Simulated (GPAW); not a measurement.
## TiAs in GPAW: convergence with plane-wave cutoff (eV)

The system is TiAs.

```
Ti As
1.0
     3.58633    0.00000    0.00000
     0.00000    3.58633    0.00000
     0.00000    0.00000    2.80932
Ti As
1 1
Direct
  0.00000 0.00000 0.00000
  0.50000 0.50000 0.00000
```

The cell was built by a generator and needn't be a form met in nature.

* Program: GPAW 26.7.0
* Task: convergence study
* Functional: PBE
* Potentials or basis: GPAW PAW data sets (gpaw-data 1.2.1)
* Cutoff: 200 eV
* Basis: pw
* k mesh: 6 × 6 × 7
* Occupations: fermi-dirac, width 0.05 eV
* Spin: no spin polarisation

These are the settings of the first run; the series varies plane-wave cutoff (eV), with any setting tied to it.

Hardware: 1 thread of Arm Neoverse V1, on a shared host.

```tsv
plane-wave cutoff (eV)	energy less the tightest run, at zero smearing (meV/atom)	pressure (GPa)	SCF cycles	CPU time (s)	peak memory (GiB)
200	446.86	-10.16	10	6	0.12
250	218.19	3.59	10	7.3	0.12
300	160.61	2.47	10	7.9	0.13
350	90.45	2.63	10	8.8	0.13
400	51.04	3.87	10	12	0.14
500	31.99	4.75	10	12	0.14
600	21.37	4.52	10	18	0.15
800	3.22	4.79	10	25	0.17
1000	0.00	4.96	10	37	0.2
```

Not settled before the last step: the energy (to 1 meV/atom), the pressure (to 0.1 GPa). The tightest run that finished is the yardstick and may itself not be fully converged.
